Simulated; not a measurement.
# What hybrid functionals make of LaN

```
La N
1.0
     0.00000    2.80648    2.80648
     2.80648    0.00000    2.80648
     2.80648    2.80648    0.00000
La N
1 1
Direct
  0.00000 0.00000 0.00000
  0.25000 0.25000 0.25000
```

All runs: unnamed code, plane waves and PAW, scalar-relativistic (no spin–orbit coupling), 4×4×4 k-mesh, Gaussian smearing of 0.05 eV, no spin polarisation. Semilocal reference PBE: gap 1.18 eV, pressure -0.2 GPa. The hybrids carry no U.

Q: What gap and pressure does PBE0-type hybrid with an exact-exchange fraction taken as 1/ε∞ give at this geometry?

A: Gap 2.01 eV, pressure -0.7 GPa.

Q: And the other functionals?

A: 
```
                                                    functional      gap  pressure (GPa)  cutoff (eV)  core-seconds
      PBE0-type hybrid with an exact-exchange fraction of 0.05  1.51 eV            -0.4          420            30
      HSE06-type hybrid with an exact-exchange fraction of 0.1  1.57 eV            -0.7          420            32
       PBE0-type hybrid with an exact-exchange fraction of 0.1  1.84 eV            -0.6          420            31
PBE0-type hybrid with an exact-exchange fraction taken as 1/ε∞  2.01 eV            -0.7          420            50
                                                         HSE06  2.17 eV            -1.3          420            34
      HSE06-type hybrid with an exact-exchange fraction of 0.3  2.38 eV            -1.5          420            33
                                                         B3LYP  2.65 eV             2.2          420            33
                                                     PBE0 + D4  2.85 eV            -3.5          420            33
```

In the PBE0 form the gap grows almost linearly with the exact-exchange fraction, by 0.67 eV for each tenth. HSE06 has the same quarter of exact exchange as PBE0 but screens its long-range part, and its gap is 0.68 eV narrower. The dielectric-dependent PBE0 form takes the fraction 0.124 = 1/ε∞, that is ε∞ = 8.1. On shared hosts the hybrid runs at the reference's cutoff took roughly 16 to 26 times the core time of the semilocal one on the same mesh, with some more bands.

Caveats: core times come from shared hosts and scatter; gaps are read on a coarse mesh; stress loosely converged; the structure is a database's computed cell or a hypothetical one, not a measured crystal.

Hardware for the timed runs behind this: 4 threads of Arm Neoverse N1. The machines were shared, and the program was a development build.
